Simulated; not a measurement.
Two states of GdMgSnPd

```
Sn Gd Mg Pd
1.0
     4.80776    0.00000    0.00000
     2.22204   -4.14491    0.00000
     0.00000    0.00000   20.02173
Sn Gd Mg Pd
1 1 1 1
Cartesian
  4.7469 -0.5072 8.5000
  2.5569 -4.0811 11.5217
  4.8079 -3.0351 10.5501
  2.5415 -1.9497 9.1134
```

The numbers come from plane-wave PAW DFT: PBE, dipole correction along c with an applied field of -0.179 V/Å, 420 eV, 4×4×1 (shifted by 0, 0.5, 0 steps) k points, fermi-dirac occupations (width 0.1 eV). Nothing was relaxed.

State A: Gd2 up (collinear spin). State B: no moments (no spin polarisation).

Compare the two self-consistent states.

State A is lower by 1799.3 meV an atom at zero smearing; in free energy at this smearing B lies +1698.9 meV an atom from A.

```csv
state,free energy (meV/atom),largest moment in a small sphere (μB),net moment (μB/cell),gap on mesh (eV),pressure (GPa),largest force (eV/Å)
A,0.0,6.89,7.72,metal,-0.4,2.59
B,1698.9,0.00,0.00,metal,-0.3,2.47
```

Origin: a slab in vacuum, so it need not be a known compound. Caveats: the exchange-correlation potential is rough where the density is thin; the k mesh is coarse if the cell is a metal; atoms or cell far from equilibrium; stress is the mean over slab and vacuum; f shells without a U or exact exchange are poorly placed; open f shell without moments.

Run times: of two timed runs behind this (inputs of 4 atoms), the shorter took 49 s of wall time and the longer 59 s, on one thread (processor not recorded). The program was a development build.
